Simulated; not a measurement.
# Ta₅N₆ — Ta-181 nuclear quadrupole resonance

Cell: a structure deposited in the COD, ions relaxed with PBE at fixed cell.

```
Ta N
1.0
     5.17600    0.00000    0.00000
    -2.58800    4.48255    0.00000
     0.00000    0.00000   10.35300
Ta N
10 12
Cartesian
  0.0000 2.9884 0.0000
  2.5880 1.4942 5.1765
  2.5880 1.4942 0.0000
  0.0000 2.9884 5.1765
  1.6811 0.0000 2.5882
  0.8405 1.4559 7.7647
  -0.8405 1.4559 2.5882
  3.4949 0.0000 7.7647
  1.7475 3.0267 2.5882
  -1.7475 3.0267 7.7647
  1.7477 0.0000 6.4346
  0.8739 1.5136 1.2581
  -0.8739 1.5136 6.4346
  3.4283 0.0000 1.2581
  1.7141 2.9690 6.4346
  -1.7141 2.9690 1.2581
  -1.7141 2.9690 3.9184
  1.7141 2.9690 9.0949
  3.4283 0.0000 3.9184
  -0.8739 1.5136 9.0949
  0.8739 1.5136 3.9184
  1.7477 0.0000 9.0949
```

Atoms are numbered from 1 in the order listed; like atoms form one site, named after its first atom.

Method: Kohn–Sham DFT, LDA, plane waves and PAW, scalar-relativistic, 420 eV cutoff, Γ-centred 8×8×4 k-points, Fermi–Dirac smearing 0.05 eV.

Ta-181: I = 7/2, Q = 3170 mb (year-2017 value). Static lattice, zero field.

Question: At which frequencies do the Ta-181 NQR lines lie?

Answer: For I = 7/2 and η = 0 the lines are |C_Q|/14 times 1, 2 and 3; η shifts the lowest up most.

```json
{"site": "Ta1", "atoms": "1, 2, 3, 4", "V_zz (10²¹ V/m²)": "-0.051", "C_Q (MHz)": "-3.92", "η": "0.00", "line frequencies (MHz)": "0.280, 0.560, 0.840"}
{"site": "Ta5", "atoms": "5, 6, 7, 8, 9, 10", "V_zz (10²¹ V/m²)": "-9.32", "C_Q (MHz)": "-714", "η": "0.11", "line frequencies (MHz)": "53.2, 101.4, 152.9"}
```

An axis of threefold or higher order runs through Ta1, so V_zz lies along it and η is zero.

At this cell the LDA pressure is -8 GPa, so with LDA the cell would shrink if it were relaxed. The largest force is 0.3 eV/Å, so the atoms aren't at the calculated equilibrium and relaxing them would move these values. The run finds no gap above 0.1 eV (a metal, or nearly one), so the gradients can move by 10 % or more with the k-mesh. Without spin–orbit coupling the gradients at and beside Ta can be off by some per cent, at some sites by more.

Cost: the run behind this (22 atoms in its input) took 8.4 s of wall time on 4 threads of AMD EPYC 9R45 (Zen 5), with a peak memory of 1.3 GiB. Command: `dft run input.yaml --threads 4 --pin off --max-ram 8192MiB --backend cpu --events-out ev --progress --plain --runs-dir out`. The host was shared with other jobs. The program was a development build.
